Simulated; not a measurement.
Theory: DFT PBE, scalar-relativistic, plane waves, PAW. All cells share a 420 eV cutoff and Γ-centred k meshes spaced about 0.3 Å⁻¹ or finer (0.25 for metals, 2π included). No spin polarisation.

Temperature and zero-point effects are left out.

Two relaxed structures of Zn₂O:

A.

Space group P-3m1 (No. 164). a = 3.021 Å, b = 3.021 Å, c = 4.627 Å, α = 90.00°, β = 90.00°, γ = 120.00°
| atom | site | symmetry | x | y | z |
| --- | --- | --- | --- | --- | --- |
| Zn | 2d | 3m. | 0.6667 | 0.3333 | 0.7178 |
| O | 1a | -3m. | 0.0000 | 0.0000 | 0.0000 |

B.

Space group R-3m:H (No. 166). a = 3.091 Å, b = 3.091 Å, c = 14.682 Å, α = 90.00°, β = 90.00°, γ = 120.00°
```json
{"atom": "Zn", "site": "6c", "symmetry": "3m", "x": "0.6667", "y": "0.3333", "z": "0.9138"}
{"atom": "O", "site": "3a", "symmetry": "-3m", "x": "0.0000", "y": "0.0000", "z": "0.0000"}
```

Question: Which form is favoured at zero pressure, and by what margin per atom?

Answer: A is lower, by 50 meV/atom. A has the anti-cadmium iodide type, space group P-3m1 (No. 164), 12.2 Å³/atom and no gap on its mesh; B has space group R-3m (No. 166), 13.5 Å³/atom and no gap. The denser one is the lower, and pressure would at first widen the difference. In A, Zn has 3 O at 2.18 Å and 3 Zn at 2.67 Å; around O lie 6 Zn at 2.18 Å. In B, Zn is surrounded by 3 O at 2.19 Å and 1 Zn at 2.36 Å; O is surrounded by 6 Zn at 2.19 Å. Both come from trial cells of a structure search, whose lowest cell (P3m1, 13.9 Å³/atom) lies 75 meV/atom below the lower of the two.

Trial moments fell under 0.15 μB along the way in P-3m1 and R-3m; another start might hold them. With atoms moved at random, A came back. B had no clear such test and can be a saddle point. Some candidate types were left out of the draw beforehand, so a known form may be missing.

The Zn–O distances are almost the same in the two forms, so the preference for A probably stems mainly from how the zinc layers meet. Zinc is formally monovalent here, with one 4s electron left for metal–metal bonding. In B it goes into short Zn–Zn pairs at 2.36 Å, reminiscent of the Zn₂²⁺ unit in molecular zinc(I) chemistry. In A it is shared among three longer contacts at 2.67 Å, which suggests delocalised, multicentre bonding and allows closer packing. Complete pairing might be expected to open a gap in B; its absence suggests that the Zn 4s–4p bands still overlap, though PBE's tendency to underestimate gaps may contribute.

Density alone does not set the order, since the P3m1 cell is the least dense of the three and yet the lowest. A is therefore only the better of these two, although compression should favour it over P3m1 as well. None of these energies tests decomposition into ZnO and zinc metal, the usual fate expected of a zinc-rich oxide.

Wall-clock times, where recorded: PBE single point (4 runs, 3 atoms), 8.3 to 12 s each; PBE cell relaxation (3 runs, 3 to 6 atoms), 46 s to 5.6 min each. They ran on one thread of Intel Xeon at 2.5 GHz (Skylake/Cascade Lake). Launch command: `dft run input.yaml --threads 1 --pin off --max-ram 2560MiB --backend cpu --events-out ev --progress --plain --runs-dir out`. This isn't a like-for-like benchmark. The hosts were shared, and the program was a development build.
